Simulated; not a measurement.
CuS: computed DOS

```
Cu S
1.0
     3.61781    0.00000    0.00000
    -1.80891    3.13312    0.00000
     0.00000    0.00000    6.24670
Cu S
2 2
Direct
  0.33333 0.66667 0.00772
  0.66667 0.33333 0.50772
  0.33333 0.66667 0.36828
  0.66667 0.33333 0.86828
```

The structure comes from a relaxation in the same program, started in the wurtzite type, and has space group P6_3mc. Whether it is a known phase or the ground state wasn't checked.

Level of theory: DFT, PBE, all-electron LAPW, scalar-relativistic.

Settings: a Γ-centred 10×10×6 k mesh, Fermi–Dirac smearing of 0.03 eV, basis error target 1 meV/atom, no spin polarisation.

Where is the centre of the filled Cu 3d states between -14 eV and the top of the filled states?

-2.63 eV from the Fermi level.

Tabulate the density of states.

States per eV and cell, averaged over 0.4 eV, from -13.0 to 6.8 eV, with energies (bin centres) from the Fermi level; empty bins are left out. The partial columns, the largest 4 alone, are projections on Löwdin-orthogonalised atomic shells (those that the program's projection atoms carry: the occupied ones and, for some elements, an empty d or f shell; other empty shells have no column), summed over atoms of an element. Weights on diffuse s and p shells depend on that basis and aren't pure angular character.
| E (eV) | total | Cu 3d | S 3p | S 3s | Cu 4s |
| --- | --- | --- | --- | --- | --- |
| -12.9 | 2.45 | 0.07 | 0.02 | 1.93 | 0.42 |
| -12.5 | 6.08 | 0.28 | 0.03 | 5.40 | 0.34 |
| -12.1 | 0.25 | 0.01 | 0.00 | 0.23 | 0.00 |
| -5.7 | 0.01 | 0.00 | 0.01 | 0.00 | 0.00 |
| -5.3 | 3.33 | 0.43 | 2.30 | 0.03 | 0.53 |
| -4.9 | 5.41 | 1.11 | 3.43 | 0.08 | 0.74 |
| -4.5 | 1.70 | 0.67 | 0.90 | 0.02 | 0.09 |
| -4.1 | 9.58 | 4.68 | 4.69 | 0.01 | 0.13 |
| -3.7 | 9.95 | 5.69 | 4.12 | 0.00 | 0.06 |
| -3.3 | 0.03 | 0.01 | 0.01 | 0.00 | 0.00 |
| -2.9 | 0.18 | 0.18 | 0.00 | 0.00 | 0.00 |
| -2.5 | 19.22 | 18.78 | 0.19 | 0.02 | 0.15 |
| -2.1 | 6.08 | 5.34 | 0.41 | 0.15 | 0.08 |
| -1.7 | 3.97 | 2.98 | 0.73 | 0.13 | 0.05 |
| -1.3 | 4.24 | 2.53 | 1.45 | 0.10 | 0.05 |
| -0.9 | 3.67 | 1.85 | 1.61 | 0.07 | 0.04 |
| -0.5 | 4.81 | 2.12 | 2.46 | 0.05 | 0.03 |
| -0.1 | 3.68 | 1.46 | 2.06 | 0.03 | 0.02 |
| 0.3 | 2.48 | 0.90 | 1.49 | 0.02 | 0.01 |
| 0.7 | 1.28 | 0.43 | 0.81 | 0.01 | 0.00 |
| 1.1 | 0.39 | 0.12 | 0.26 | 0.00 | 0.00 |
| 3.5 | 0.01 | 0.00 | 0.00 | 0.00 | 0.00 |
| 3.9 | 0.06 | 0.00 | 0.01 | 0.02 | 0.03 |
| 4.3 | 0.27 | 0.00 | 0.03 | 0.04 | 0.11 |
| 4.7 | 1.55 | 0.02 | 0.14 | 0.13 | 0.49 |
| 5.1 | 3.02 | 0.03 | 0.27 | 0.17 | 0.81 |
| 5.5 | 2.41 | 0.02 | 0.26 | 0.11 | 0.71 |
| 5.9 | 2.27 | 0.02 | 0.27 | 0.09 | 0.68 |
| 6.3 | 1.50 | 0.01 | 0.16 | 0.03 | 0.37 |
| 6.7 | 3.50 | 0.02 | 0.33 | 0.05 | 0.66 |

Time and hardware: the run behind this (4 atoms in its input) needed 2.4 min of wall time on one thread (processor not recorded). The program was a development build.
